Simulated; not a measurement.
## Structure search for Sr4HfO

Computed with DFT PBE, scalar-relativistic, plane waves, PAW. Settings: cutoff 420 eV, Γ-centred meshes spaced at most about 0.3 Å⁻¹, and about 0.25 Å⁻¹ or finer for metals (2π included), Gaussian smearing. No spin polarisation.

The zero of energy is the elements' standard structures at the same level (O₂ as a molecule); no fitted shifts are applied.

Temperature and zero-point effects are left out. The comparison covers the computed candidates alone. These runs have no spin–orbit coupling, which can matter for Hf.

Invented guesses were relaxed alike, and ends that match in structure were merged. ΔE counts from the first row. Coordination counts Hf or Sr atoms around O (for each partner element, those within 1.25 times its shortest distance or 1.15 times the sum of covalent radii, where it is the nearest in units of that sum or under 1.3; a plus sign parts groups by distance over the sum of covalent radii; the shortest distance is added where it exceeds 1.18 times the sum of covalent radii). The ends were matched against large subsets of the Crystallography Open Database and the Materials Project, so a missing match doesn't prove that a structure is unreported.

```tsv
#	reached from	type and space group	atoms	Å³/atom	coordination	ΔE (meV/atom)	gap on mesh (eV)	in databases
1	NbWSe4 type (P-6m2)	P-6m2 (No. 187)	6	32.2	O 6	0	0.00	no match
2	RbFeF4 type (P4/mmm)	P4/mmm (No. 123)	6	36.0	O 4+2	250	0.00	no match
3	random cell	F-43m (No. 216)	6	51.2	O 4	519	0.00	no match
4	NdAlCu4 type (P-6m2)	P-6m2 (No. 187)	6	36.5	O 6	632	0.00	no match
5	random cell	P6/mmm (No. 191)	6	33.9	O 2 from 3.4 Å	1132	0.00	no match
6	PrHoAl4 type (F-43m)	F-43m (No. 216)	6	39.6	O 12 from 4.1 Å	1554	0.00	no match
```

The lowest: Space group P-6m2 (No. 187), hexagonal, a = 3.718 Å, c = 16.161 Å. Around Sr on its first site lie 3 Hf at 3.54 Å, 6 Sr at 3.72 Å and 3 Sr at 4.26 Å; Sr on its second site is surrounded by 3 O at 2.67 Å, 1 Sr at 3.17 Å, 6 Sr at 3.72 Å and 3 Sr at 4.26 Å; Hf has 6 Sr at 3.54 Å and 6 Hf at 3.72 Å; O has 6 Sr at 2.67 Å. Its energy over the elements is −0.47 eV/atom. It lies below the elements, which doesn't yet make it stable against other compounds or structures. An observed structure of this formula, if there is one, may be missing.

```
CELL_PARAMETERS angstrom
3.71789 0.00000 0.00000
-1.85895 3.21979 0.00000
0.00000 0.00000 16.16096
ATOMIC_POSITIONS crystal
Sr 0.66667 0.33333 0.67402
Sr 0.00000 0.00000 0.90182
Sr 0.00000 0.00000 0.09818
Sr 0.66667 0.33333 0.32598
Hf 0.00000 0.00000 0.50000
O 0.66667 0.33333 0.00000
```

The second: Space group P4/mmm (No. 123), tetragonal, a = 4.837 Å, c = 9.243 Å. Around Sr on a site of symmetry 4mm lie 1 O at 2.90 Å, 1 Sr at 3.44 Å, 4 Sr at 3.78 Å and 4 Hf at 3.83 Å; around Sr on a site of symmetry mmm lie 2 O at 2.42 Å, 4 Sr at 3.42 Å and 4 Sr at 3.78 Å; around Hf lie 8 Sr at 3.83 Å; O has 4 Sr at 2.42 Å and 2 Sr at 2.90 Å. Counting Hf or Sr atoms around O, the first has O 6 and the second has O 4+2. Cells relaxed within their symmetry can be saddle points.

```
Sr Hf O
1.0
     4.83711    0.00000    0.00000
     0.00000    4.83711    0.00000
     0.00000    0.00000    9.24267
Sr Hf O
4 1 1
Direct
  0.50000 0.50000 0.81366
  0.50000 0.50000 0.18634
  0.50000 0.00000 0.50000
  0.00000 0.50000 0.50000
  0.00000 0.00000 0.00000
  0.50000 0.50000 0.50000
```

Some candidate types were left out of the draw beforehand, so a known form may be missing.
